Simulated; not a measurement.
The calculation used an electronic-structure code, DFT PBE, scalar-relativistic, plane waves, PAW. Settings: cutoff 420 eV, Γ-centred meshes spaced at most about 0.3 Å⁻¹, and about 0.25 Å⁻¹ or finer for metals (2π included), Gaussian smearing. No spin polarisation.

Temperature and zero-point effects are left out.

Two forms of InSb₃ were relaxed alike.

A.

Space group Pm-3m (No. 221). a = 4.814 Å, b = 4.814 Å, c = 4.814 Å, α = 90.00°, β = 90.00°, γ = 90.00°
```tsv
atom	site	symmetry	x	y	z
In	1b	m-3m	0.5000	0.5000	0.5000
Sb	3d	4/mm.m	0.0000	0.5000	0.0000
```

B.

Space group Fm-3m (No. 225). a = 7.580 Å, b = 7.580 Å, c = 7.580 Å, α = 90.00°, β = 90.00°, γ = 90.00°
| atom | site | symmetry | x | y | z |
| --- | --- | --- | --- | --- | --- |
| In | 4a | m-3m | 0.0000 | 0.0000 | 0.0000 |
| Sb | 8c | -43m | 0.2500 | 0.7500 | 0.7500 |
| Sb | 4b | m-3m | 0.5000 | 0.0000 | 0.0000 |

Problem. Which is lower in energy, and by how much?

Solution. B is lower, by 11 meV/atom. A has the Cu3Au (L1_2) type, space group Pm-3m (No. 221), 27.9 Å³/atom and no gap on its mesh; B has the BiF3 (D0_3) type, space group Fm-3m (No. 225), 27.2 Å³/atom and no gap. Counting Sb atoms around In (those within 1.25 times the shortest such distance or 1.15 times the sum of covalent radii, 1.27 where that leaves under three; a plus sign parts nearer from farther groups; the shortest distance is added where it exceeds 1.18 times the sum of covalent radii), A has In 12 from 3.4 Å and B has In 8+6. Even the lower one lies +0.17 eV/atom against the reference forms of the elements (uncorrected), so neither is stable at this level. In A, In is surrounded by 12 Sb at 3.40 Å; Sb has 4 In at 3.40 Å and 8 Sb at 3.40 Å. In B, around In lie 8 Sb at 3.28 Å and 6 Sb at 3.79 Å; around Sb on a site of symmetry -43m lie 4 In at 3.28 Å, 4 Sb at 3.28 Å and 6 Sb at 3.79 Å; Sb on a site of symmetry m-3m is surrounded by 8 Sb at 3.28 Å and 6 In at 3.79 Å. Origin: A, reached from a Materials Project cell, among other starts; B, reached from a Materials Project cell.

The k mesh leaves some 4 meV/atom of noise in the energy of each metallic cell. Spin–orbit coupling, which can matter for Sb, is left out.
